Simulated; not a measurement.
Band structure of C

```xyz
1
Lattice="0.0000 1.5430 1.5430 1.5430 0.0000 1.5430 1.5430 1.5430 0.0000" Properties=species:S:1:pos:R:3 pbc="T T T"
C     0.0000    0.0000    0.0000
```

The structure comes from a relaxation in the same program, started in the fcc type, and has space group Fm-3m. Whether it is a known phase or the ground state wasn't checked.

Method: DFT, r2SCAN, all-electron LAPW, scalar-relativistic.

Settings: a Γ-centred 16×16×16 k mesh, Fermi–Dirac smearing of 0.03 eV, basis error target 0.5 meV/atom, no spin polarisation.

Points in fractions of the reciprocal vectors of this cell: Γ (0, 0, 0), X (0.5, 0, 0.5), U (0.625, 0.25, 0.625), K (0.375, 0.375, 0.75), L (0.5, 0.5, 0.5), W (0.5, 0.25, 0.75). The path joins them by straight lines in the order Γ–X–U–K–Γ–L–W–X; legs that retrace an earlier one aren't tabulated. Energies are in eV from the Fermi level.

Metal or insulator at this level of theory?

No gap opens: metallic or semimetallic.

Tabulate bands 1 to 5, counted from the lowest band of the run, along the path.


| k (1/Å) | point | band 1 | band 2 | band 3 | band 4 | band 5 |
| --- | --- | --- | --- | --- | --- | --- |
| 0.00 | Γ | -272.55 | -19.90 | 8.56 | 8.56 | 8.56 |
| 0.41 |  | -272.55 | -19.34 | 7.74 | 7.74 | 7.93 |
| 0.81 |  | -272.55 | -17.67 | 5.93 | 5.93 | 6.06 |
| 1.22 |  | -272.55 | -14.93 | 2.83 | 4.11 | 4.11 |
| 1.63 |  | -272.55 | -11.20 | -1.65 | 2.85 | 2.85 |
| 2.04 | X | -272.55 | -7.14 | -6.09 | 2.41 | 2.41 |
| 2.18 |  | -272.55 | -7.07 | -6.05 | 1.97 | 2.46 |
| 2.32 |  | -272.55 | -6.86 | -5.94 | 0.84 | 2.62 |
| 2.47 |  | -272.55 | -6.51 | -5.78 | -0.65 | 2.87 |
| 2.61 |  | -272.55 | -6.01 | -5.68 | -2.16 | 3.22 |
| 2.76 | U | -272.55 | -6.01 | -5.39 | -3.20 | 3.65 |
| 3.01 |  | -272.55 | -6.56 | -5.15 | -2.74 | 3.13 |
| 3.25 |  | -272.55 | -6.90 | -5.30 | -1.49 | 1.86 |
| 3.50 |  | -272.55 | -6.90 | -5.30 | -1.49 | 1.86 |
| 3.75 |  | -272.55 | -6.56 | -5.15 | -2.74 | 3.13 |
| 4.00 | K | -272.55 | -6.01 | -5.39 | -3.20 | 3.65 |
| 4.43 |  | -272.55 | -10.15 | -2.75 | -2.23 | 5.30 |
| 4.87 |  | -272.55 | -14.31 | 0.48 | 0.80 | 7.01 |
| 5.30 |  | -272.55 | -17.39 | 3.82 | 4.63 | 8.13 |
| 5.73 |  | -272.55 | -19.27 | 7.05 | 7.54 | 8.51 |
| 6.16 | Γ | -272.55 | -19.90 | 8.56 | 8.56 | 8.56 |
| 6.52 |  | -272.55 | -19.48 | 7.25 | 8.34 | 8.34 |
| 6.87 |  | -272.55 | -18.22 | 3.79 | 7.81 | 7.81 |
| 7.22 |  | -272.55 | -16.15 | -0.72 | 7.25 | 7.25 |
| 7.57 |  | -272.55 | -13.29 | -5.34 | 6.84 | 6.84 |
| 7.93 | L | -272.55 | -10.23 | -9.03 | 6.70 | 6.70 |
| 8.21 |  | -272.55 | -9.99 | -8.75 | 5.77 | 6.35 |
| 8.50 |  | -272.55 | -9.28 | -7.92 | 3.52 | 5.21 |
| 8.79 |  | -272.55 | -8.10 | -6.59 | 0.82 | 3.28 |
| 9.08 |  | -272.55 | -6.51 | -4.89 | -1.83 | 0.99 |
| 9.37 | W | -272.55 | -4.99 | -3.71 | -3.71 | -0.44 |
| 9.57 |  | -272.55 | -5.14 | -4.91 | -2.30 | -0.16 |
| 9.77 |  | -272.55 | -5.88 | -5.46 | -0.77 | 0.55 |
| 9.98 |  | -272.55 | -6.58 | -5.78 | 0.73 | 1.41 |
| 10.18 |  | -272.55 | -7.00 | -6.01 | 1.93 | 2.13 |
| 10.38 | X | -272.55 | -7.14 | -6.09 | 2.41 | 2.41 |

Timing: the run behind this took 2.2 s of wall time on one thread (processor not recorded). The program was a development build.
